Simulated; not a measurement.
# LiEuPS4: relaxing cell and atoms, part 2 of 2

Aim: in LiEuPS4, a borrowed structure type, volume estimated, relax cell and atoms, then read levels, charges and fields where it ends.

DFT, PBE, collinear spin, plane waves, PAW. Relaxing cell and atoms.

### Step 5. Charges and moments

Gathered by element (positive charge: electrons given up): Löwdin charges also hold the electrons that the projection spills.

| element | atoms | Bader charge (e) | Bader volume (Å³) | Löwdin charge (e) | Bader moment, size (μB) |
| --- | --- | --- | --- | --- | --- |
| P | 1 | +1.26 | 11.7 | +0.91 | 0.02 |
| Li | 1 | +0.87 | 3.8 | +0.63 | 0.00 |
| S | 4 | -0.92 | 34.8 | -0.41 | 0.01 |
| Eu | 1 | +1.54 | 23.7 | +0.54 | 6.90 |

Löwdin charges rest on a small set of atomic orbitals that misses 0.9 % of the electrons, so they need not add up to the cell's charge and can differ from Bader's even in sign.

The main site moments: Eu7 up.

### Step 6. Maps of the fields

Maps in the plane spanned by a and c at height 0.500 along b (axes of the input's cell), one cell: a runs left to right (20 points from zero), c bottom to top (19 points), 58° apart. These are the smooth PAW fields, not the true ones near the nuclei.

Valence density. Ten steps from '0' (0.01 e/Å³) to '9' (9.44 e/Å³), finer at the low end (step k begins (100^(k/10) - 1)/99 of the way up):
```
00001111138831000000
00000000001321100000
00000000000111111000
00000000000012222110
00000000000012333321
10000000000001344432
21000000000001234543
21000000011101134444
31000000112211123343
21100000123332212233
11000000134554322222
11000000134555432211
10000000124544543211
10000000023553454321
10000000012455554321
11110000011345554321
00111110232123443211
00111111388312222110
00011111289821111100
```

ELF. Ten even steps from '0' (0.01) to '9' (1.00):
```
00134431029920000100
00023432000200100000
00001221000002553100
00000000000037887531
20000000000148888764
53000000000026899887
75200000110002789998
87400002454200268899
87510014777631026888
87510015788874112578
65310004789887521245
22100003789866753222
10000001689710575321
00000000378840277521
10000000048986467531
01122100002899887631
01233200030189987631
00244420299107887520
00245530099900355420
```

Atoms within 0.2 Å of the plane, in fractions of a and c: Li at (0.50, 1.00), S at (0.65, 0.26).

Along short contacts, where the density is least:

| contact | length (Å) | minimum at (fraction) | density (e/Å³) | ELF |
| --- | --- | --- | --- | --- |
| P1–S3 | 2.071 | none clear | – | – |

### Step 7. What came out

The summary covers parts 1 to 2.

| quantity | value |
| --- | --- |
| moves | 8 |
| energy gained | 296.5 meV/atom |
| largest move | 0.41 Å (S) |
| space group (0.01 Å), before / after | I-4 / I-4 |
| cell | a = 6.635 Å, b = 6.635 Å, c = 6.305 Å, α = 58.25°, β = 58.25°, γ = 90.00° |
| volume | 26.49 Å³/atom (+8.3 %) |
| pressure at the end | 0.01 GPa |
| formation energy (elements from separate runs) | -1.02 eV/atom |
| gap by band count | 0.38 eV, narrow against the smearing |
| Bader charges | P +1.26, Li +0.87, S -0.92, Eu +1.54 e |
| net moment | 6.98 μB per cell |
| largest moment | 6.90 μB on Eu (Bader basin) |

What this shows: The volume grew by 8.3 %, and the largest move of an atom is 0.41 Å apart from the change of the cell; the energy fell by 296.5 meV per atom. The shape changed more than that tells: the edges moved by +10, +10, -1 %. The run held to 4 symmetry operations, so a lower structure without them is not ruled out. Counting bands on this mesh leaves a gap of 0.38 eV, but the smearing partly bridges it; a finer mesh and a narrower smearing would have to settle it. By Bader's partition Eu gives up most (+1.54 e) and S takes most (-0.92 e). Spin sits on Eu (6.90 μB); with one magnetic atom in the cell, no antiferromagnetic order can form, so the run doesn't settle the real magnetic state.

Limits of this run: an open f shell without a U or exact exchange, whose levels then sit too near the Fermi level; one start, so the state may not be the lowest; the k mesh is coarse for a cell without a gap; the gap is not wide against the smearing.

The run behind this (7 atoms in its input) took 2.4 min (wall time) on 2 threads of Arm Neoverse V2, with a peak memory of 0.54 GiB. The command was `dft run input.yaml --threads 2 --pin off --max-ram 4096MiB --backend cpu --events-out ev --progress --plain --runs-dir out`. The host was shared, and the program was a development build.
